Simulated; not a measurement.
**Relaxing GaOs**

The calculation used an electronic-structure code, DFT PBE, scalar-relativistic, plane waves, PAW. Cutoff 420 eV, Γ-centred k mesh, Gaussian smearing, no spin polarisation in the final step.

The start puts GaOs on the GeS structure type (Pnma, No. 62), with Ga in place of Ge, Os in place of S, at a guessed volume.

```yaml
crystal:
  lattice:
    - [9.62805, 0.00000, 0.00000]
    - [0.00000, 3.36613, 0.00000]
    - [0.00000, 0.00000, 3.96558]
  atoms:
    - { symbol: Ga, position: [0.12100, 0.25000, 0.10600] }
    - { symbol: Ga, position: [0.87900, 0.75000, 0.89400] }
    - { symbol: Ga, position: [0.37900, 0.75000, 0.60600] }
    - { symbol: Ga, position: [0.62100, 0.25000, 0.39400] }
    - { symbol: Os, position: [0.85200, 0.25000, 0.50300] }
    - { symbol: Os, position: [0.14800, 0.75000, 0.49700] }
    - { symbol: Os, position: [0.64800, 0.75000, 0.00300] }
    - { symbol: Os, position: [0.35200, 0.25000, 0.99700] }
```

Cell and atoms relax at zero pressure; the relaxation can't lower the symmetry of the start. After a coarse first stage the cell is made exact in the group found at 0.06 Å.

The zero of energy is the elements' standard structures at the same level; no fitted shifts are applied.

(1) What does it relax into?

(2) What are its volume, energy, density and gap?

Answers

(1) It ends in Cmcm (No. 63). Conventional cell: a = 4.120 Å, b = 11.356 Å, c = 2.804 Å. Around Ga lie 4 Os at 2.60 Å, 2 Ga at 2.80 Å and 1 Os at 2.81 Å; Os has 2 Os at 2.54 Å, 4 Ga at 2.60 Å, 2 Os at 2.80 Å and 1 Ga at 2.81 Å.

Space group Cmcm (No. 63). a = 4.120 Å, b = 11.356 Å, c = 2.804 Å, α = 90.00°, β = 90.00°, γ = 90.00°
```json
{"atom": "Ga", "site": "4c", "symmetry": "m2m", "x": "0.5000", "y": "0.3406", "z": "0.2500"}
{"atom": "Os", "site": "4c", "symmetry": "m2m", "x": "0.5000", "y": "0.0931", "z": "0.2500"}
```

(2) The volume per atom is 16.40 Å³. The density is 13.16 g/cm³ and the energy over the elements is 0.29 eV/atom. The gap on the 4×14×10 mesh is 0 eV (a metal).

The final run used a 4×14×10 mesh on its 8-atom cell and 0.10 eV smearing. The k mesh leaves about 4 meV/atom of noise in metals. Spin–orbit coupling is left out. A structure relaxed within its symmetry needn't be a true minimum. The steps took roughly 25 core-minutes in all.